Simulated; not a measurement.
# Polymorphs and borrowed structures of BeTeSe₃

BeTeSe₃ was placed in 5 structures, borrowed from other compounds or built from prototypes, and relaxed with PBEsol and then r2SCAN+rVV10, symmetry kept. Energies are static, from a final single point; gaps are the least over its mesh and special points. Computed values alone, no measurements; non-magnetic cells, some hypothetical.

```tsv
start	ends in	volume (Å³/atom)	energy, r2SCAN+rVV10 (meV/atom)	gap, r2SCAN+rVV10 (eV)	shaken (PBEsol)
KZnF3 type (No. 221)	Pm-3m	29.66	1259	metal	falls 1130 meV
NaNbO3 type (No. 148)	R-3	24.38	0	1.01	not tested
NaNbO3 type (No. 161)	R3c	27.81	33	1.44	not tested
CsInF3 type (No. 225)	Pm-3m	29.21	1255	metal	not tested
KNbO3 type (No. 160)	R3m	35.84	334	metal	not tested
```
Energies count from the lowest cell; the last column tells what a randomly displaced small cell does when relaxed without symmetry, which tests only the distortions that fit it.

Of the symmetric cells the lowest is the one started from NaNbO3 type (No. 148), which ends in R-3 (No. 148), 33 meV an atom below the next (NaNbO3 type (No. 161)). Other structures, not tried here, could lie lower.

The cells shaken are PBEsol's, whose volumes can differ from those tabled by ten per cent. The falls are PBEsol's, in meV an atom on the shaken cell's own mesh; a cell that falls isn't a minimum, and its place in the table may change once it distorts.

The cells in order of energy (the first three):
- NaNbO3 type (No. 148): R-3, 24.38 Å³ an atom. Around Be lie 3 Se at 2.17 Å; around Te lie 6 Se at 2.74–2.89 Å; around Se lie 1 Be at 2.17 Å and 2 Te at 2.74–2.89 Å.
- NaNbO3 type (No. 161): R3c, 27.81 Å³ an atom. Be has 3 Se at 2.13 Å; Te has 3 Se at 2.54 Å; Se has 1 Be at 2.13 Å and 1 Te at 2.54 Å.
- KNbO3 type (No. 160): R3m, 35.84 Å³ an atom. Around Be lie 3 Se at 2.18 Å; around Te lie 3 Se at 2.53 Å; around Se lie 1 Be at 2.18 Å and 1 Te at 2.53 Å.

The lowest symmetric cell:
```
CELL_PARAMETERS angstrom
3.26962 1.88772 6.58315
-3.26962 1.88772 6.58315
0.00000 -3.77544 6.58315
ATOMIC_POSITIONS crystal
Be 0.57369 0.57369 0.57369
Be 0.42631 0.42631 0.42631
Te 0.82690 0.82690 0.82690
Te 0.17310 0.17310 0.17310
Se 0.08372 0.73969 0.41002
Se 0.73969 0.41002 0.08372
Se 0.41002 0.08372 0.73969
Se 0.91628 0.26031 0.58998
Se 0.26031 0.58998 0.91628
Se 0.58998 0.91628 0.26031
```

No spin-orbit coupling is included; it can move band edges with weight on the heavy atoms by tenths of an eV.

Wall time of the runs with 5 to 10 atoms in the input: r2SCAN+rVV10 single point (5 runs), 20 to 82 s each; PBEsol relaxation (6 runs), 13 s to 20 min each; r2SCAN+rVV10 relaxation (5 runs), 43 s to 8.5 min each. They ran on 2 to 4 threads of various AMD EPYC, Arm Neoverse and Intel Xeon processors. Launch command of the longest: `dft run input.yaml --threads 2 --pin off --max-ram 2211MiB --backend cpu --events-out ev --progress --plain --runs-dir out`. Each time covers all that its run computed. The hosts were shared with other jobs. The program was a development build.
